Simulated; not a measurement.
Method: DFT PBE, scalar-relativistic, plane waves, PAW. All cells share a 420 eV cutoff and Γ-centred k meshes spaced at most about 0.3 Å⁻¹ (about 0.25 or finer for metals, 2π included). No spin polarisation in the final relaxations.

These are static total energies at zero pressure.

Two forms of In2Se3 were relaxed alike.

A.

```yaml
crystal:
  lattice:
    - [5.22626, 0.00000, 0.00000]
    - [-2.61313, 4.52607, 0.00000]
    - [0.00000, 0.00000, 5.83346]
  atoms:
    - { symbol: In, position: [0.33333, 0.66667, 0.00000] }
    - { symbol: In, position: [0.66667, 0.33333, 0.00000] }
    - { symbol: Se, position: [0.33333, 0.66667, 0.50000] }
    - { symbol: Se, position: [0.66667, 0.33333, 0.50000] }
    - { symbol: Se, position: [0.00000, 0.00000, 0.00000] }
```

B.

```yaml
crystal:
  lattice:
    - [2.84680, 0.00000, 0.00000]
    - [0.00000, 5.93597, 0.00000]
    - [0.00000, 0.00000, 8.31784]
  atoms:
    - { symbol: In, position: [0.00000, 0.50000, 0.50000] }
    - { symbol: In, position: [0.00000, 0.00000, 0.50000] }
    - { symbol: Se, position: [0.00000, 0.50000, 0.17204] }
    - { symbol: Se, position: [0.00000, 0.50000, 0.82796] }
    - { symbol: Se, position: [0.00000, 0.00000, 0.00000] }
```

Question: Which is lower in energy, and by how much?

Answer: A is lower, by 201 meV/atom. A has space group P6/mmm (No. 191), 27.6 Å³/atom and no gap on its mesh; B has space group Pmmm (No. 47), 28.1 Å³/atom and no gap. Counting Se atoms around In (those within 1.25 times the shortest such distance or 1.15 times the sum of covalent radii, 1.27 where that leaves under three; a plus sign parts nearer from farther groups; the shortest distance is added where it exceeds 1.18 times the sum of covalent radii; a slash parts the counts of unlike sites), A has In 5 and B has In 2/6+12 from 4.0 Å. Even the lower one lies +0.08 eV/atom against the reference forms of the elements (uncorrected), so neither is stable at this level. In A, In has 5 Se at 2.92–3.02 Å and 3 In at 3.02 Å; Se on a site of symmetry -6m2 is surrounded by 2 In at 2.92 Å and 3 Se at 3.02 Å; Se on a site of symmetry 6/mmm is surrounded by 6 In at 3.02 Å. In B, In on its first site has 2 Se at 2.73 Å and 4 In at 2.85–2.97 Å; In on its second site is surrounded by 4 In at 2.85–2.97 Å; Se on a site of symmetry mm2 has 1 In at 2.73 Å, 3 Se at 2.85–2.86 Å and 2 Se at 3.29 Å; 1 more site not described. Both come from invented guesses. The part of the Crystallography Open Database at hand lists In2Se3 in space groups No. 160, 166, 169; no cell shown has one of them.

A magnetic state wasn't ruled out in cells without spin, among them P6/mmm, Pmmm. Cells relaxed within their symmetry can be saddle points.

The preference for A probably comes from its better mixing of In and Se. Every In there has Se neighbours, though at 2.92–3.02 Å these contacts are long for In–Se bonds. B instead separates into In sheets and Se-rich slabs: one In site keeps two Se at a normal 2.73 Å, while the other has only In close by. Much of the polar In–Se bonding that drives compound formation is therefore lost, and the In–In and Se–Se contacts evidently don't make up for it.

Known In2Se3 is a semiconductor that forms from its elements, with In(III) having given up its valence electrons to fill the Se 4p shell. The missing gaps and A's positive energy of +0.08 eV/atom contradict that picture, most likely because of the trial structures rather than the functional. Close In–In contacts suggest incomplete charge transfer and broad In s–p bands at the Fermi level. The 201 meV/atom difference thus ranks two unfavourable arrangements and carries no information about the energy order of the known polymorphs.

Of two of the runs behind this (PBE cell relaxation; inputs of 5 atoms), the shorter took 95 s of wall time and the longer 3.7 min, on one thread of AMD EPYC 7R13 (Zen 3). Launch command: `dft run input.yaml --threads 1 --pin off --max-ram 2560MiB --backend cpu --events-out ev --progress --plain --runs-dir out`. The hosts were shared, so the times are rough. The program was a development build.
